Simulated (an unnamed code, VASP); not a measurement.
Two plane-wave programs on CaS

```
Ca S
1.0
     0.00000    2.81658    2.81658
     2.81658    0.00000    2.81658
     2.81658    2.81658    0.00000
Ca S
1 1
Direct
  0.00000 0.00000 0.00000
  0.50000 0.50000 0.50000
```

The cell comes from a database or a generator and needn't be the stable form of this composition.

Alike in both runs: functional PBEsol; k mesh 8 × 8 × 8; occupations gaussian, width 0.02 eV; no spin polarisation.

The unnamed code relaxed the structure, and its values are those at the end. VASP's run is a single point on that final structure, the one shown.

```csv
,VASP,unnamed code
version,VASP 6.6.1,unnamed code
potentials or method,"VASP PAW PBE potentials, release 64 (Ca_sv, S)","scalar-relativistic, plane waves, PAW"
plane-wave cutoff (eV),520,420
valence electrons in the cell,16,16
```

The unnamed code gave:

```
gap on the k mesh at the Fermi level (eV) : 2.16
least direct gap on the mesh (eV)         : 3.00
pressure (GPa)                            : 0.0
```

Question: What did VASP give for the same quantities?

Answer: gap on the k mesh at the Fermi level (eV): 2.15; least direct gap on the mesh (eV): 3.00; pressure (GPa): 0.2.

The functional is the same, so the differences come from potentials, cutoffs and numerics.

Caveats: the PAW data sets were made with another functional, which shifts forces and pressure a little (VASP). A k mesh can miss the band edges.

How long it took:

|  | unnamed code | VASP |
| --- | --- | --- |
| wall time | 3.1 s | not given |
| run on | 4 threads | 1 core |
| processor | Intel Xeon at 2.7 GHz | Intel Xeon 6975P-C (Granite Rapids) |
| launch command | `dft run input.yaml --threads 4 --pin off --max-ram 8192MiB --backend cpu --events-out ev --progress --plain --runs-dir out` | `mpirun -np 1 vasp_std > vasp.out` |

Each run was timed once on a host shared with other jobs, which can slow it. The unnamed code's time covers its whole relaxation, of 5 steps. The unnamed code was a development build. These times show the scale of the cost.
